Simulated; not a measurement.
# rocksalt-structured ScBi

Method: PBE, scalar-relativistic; no spin polarisation; PAW, 420 eV, Γ-centred 10×10×10 mesh, 0.05 eV Gaussian smearing. The datasets are the program's generated set soft_2.

```
Sc Bi
1.0
     0.00000    3.01493    3.01493
     3.01493    0.00000    3.01493
     3.01493    3.01493    0.00000
Sc Bi
1 1
Direct
  0.50000 0.50000 0.50000
  0.00000 0.00000 0.00000
```

The structure was built from a prototype; whether the compound forms in it isn't claimed.

The geometry was relaxed with PBE and stays fixed; the gap of the first row includes a band path, the others are on their meshes. A negative pressure means that the level wants a smaller cell.

```tsv
level	k-mesh	gap (eV)	P (GPa)	rough cost (core-min)
PBE	10×10×10	metal	0.0	–
LDA	10×10×10	metal	-4.7	0.05
PBE with spin–orbit coupling	10×10×10	metal	-0.2	0.4
PBEsol	10×10×10	metal	-2.7	0.05
```

Question: Give the gap and the pressure for r²SCAN (10×10×10, 500 eV).

Answer: Gap zero (metallic), pressure -0.6 GPa; cost roughly 9 core-seconds.

**Why the levels differ.**

To first order a pressure P at this geometry moves the equilibrium volume by ΔV/V ≈ P/B0, with B0 = 59 GPa from PBE's equation of state: PBE with spin–orbit coupling −0.21/58.6 = −0.4 %, about 27.3 Å³/atom; r²SCAN −0.59/58.6 = −1.0 %, about 27.1 Å³/atom; PBEsol −2.68/58.6 = −4.6 %, about 26.2 Å³/atom; LDA −4.68/58.6 = −8.0 %, about 25.2 Å³/atom (from 27.41). These are estimates, not relaxations, and those over 6 % overshoot where the cell shrinks, since it stiffens.

The pressures rise from LDA over PBEsol to PBE. The gradient terms favour an uneven density and so weaken the binding; PBEsol's are smaller than PBE's, and LDA has none.

Pressures are a third of the stress tensor's trace; costs are rough, on shared cores (Arm Neoverse V1).
